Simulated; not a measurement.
# From three elastic constants to directional properties of ZnSe

Level of theory: DFT PBE0, scalar-relativistic, plane waves, PAW. Settings: 420 eV plane-wave cutoff, Γ-centred 6×6×6 mesh, fixed occupations. No spin polarisation.

The cell is fixed (symmetry leaves no force on the atoms) and stands under 0.0 GPa:
```xyz
2
Lattice="0.0000 2.8476 2.8476 2.8476 0.0000 2.8476 2.8476 2.8476 0.0000" Properties=species:S:1:pos:R:3 pbc="T T T"
Zn    0.0000    0.0000    0.0000
Se    1.4238    1.4238    1.4238
```

The cell is the ideal cubic zincblende prototype.

With ions relaxed, on the cubic axes: C11 = 88.0, C12 = 50.8, C44 = 40.1 GPa. The density is 5.190 g/cm³.

Problem. Is the crystal stable against strain, and how anisotropic is it?

Solution. Born's conditions hold: C11 + 2C12 = 189.5, C11 − C12 = 37.2 and C44 = 40.1 GPa are all positive. B = (C11 + 2C12)/3 = 63.2 GPa. The two shear moduli are C44 and C′ = (C11 − C12)/2 = 18.6 GPa, so Zener's ratio is A = C44/C′ = 2.15: the tetragonal shear C′ is the soft one, as in many fcc and bcc metals and zincblende crystals. The Cauchy pressure C12 − C44 is 10.7 GPa; it would vanish for pair forces between atoms on inversion centres at zero pressure, and a positive value is usual with metallic or many-body binding, and where atoms off inversion centres relax under shear, which lowers C44.

Problem. Give the sound speeds along the three symmetry directions.

Solution. The Christoffel equation gives ρv² for each branch:
```
direction branch                    ρv²    GPa v (m/s)
    [100]              L                    C11   88.0     4117
    [100]         T (×2) C44   40.1     2779
    [110]              L   (C11 + C12 + 2C44)/2  109.5     4592
    [110]   T, u ∥ [001]                    C44   40.1     2779
    [110]  T, u ∥ [1-10]          (C11 − C12)/2   18.6     1894
    [111]              L  (C11 + 2C12 + 4C44)/3  116.6     4740
    [111]         T (×2) (C11 − C12 + C44)/3   25.8     2228
```

In a piezoelectric crystal some branches stiffen further, which is left out.

Problem. How does Young's modulus depend on direction?

Solution. Inverting gives S11 = 19.661, S12 = -7.192, S44 = 24.950 TPa⁻¹. Along a unit vector (l, m, n), 1/E = S11 − 2(S11 − S12 − S44/2)(l²m² + m²n² + n²l²), where the last bracket is 0, 1/4 and 1/3 for [100], [110] and [111]: E = 51, 80 and 99 GPa. With A > 1 the body diagonal is stiffest. For a film on (001), the biaxial modulus is C11 + C12 − 2C12²/C11 = 80 GPa and the normal strain is −2C12/C11 = -1.15 times the in-plane one.

Cost: 2 runs of about 110 core-minutes in all, on Intel Xeon Platinum 8259CL (Skylake/Cascade Lake) (shared hosts).

ZnSe resists compression much more than tetragonal shear: B is 63.2 GPa, whereas C′ is only 18.6 GPa. The contrast follows from the tetrahedral network. Compression shortens every Zn–Se bond, while the tetragonal shear leaves bond lengths unchanged to first order and mainly bends the angles between them. The partly ionic character of the bonds probably weakens this angular restoring force further.

The same distinction explains the rise in Young's modulus from [100] to [111]. A load along a cube axis can be accommodated largely by bond rotation, whereas one along a body diagonal directly stretches the bonds parallel to it. The slowest sound wave, the [110] transverse branch polarised along [1-10], probes the soft angular response alone.

The positive Cauchy pressure is no sign of metallic bonding in this semiconductor; internal displacement of the two sublattices under shear is a likely contributor. The positive elastic moduli establish stability against small homogeneous strains, but not against finite-wavevector phonons or transformation to another polytype.
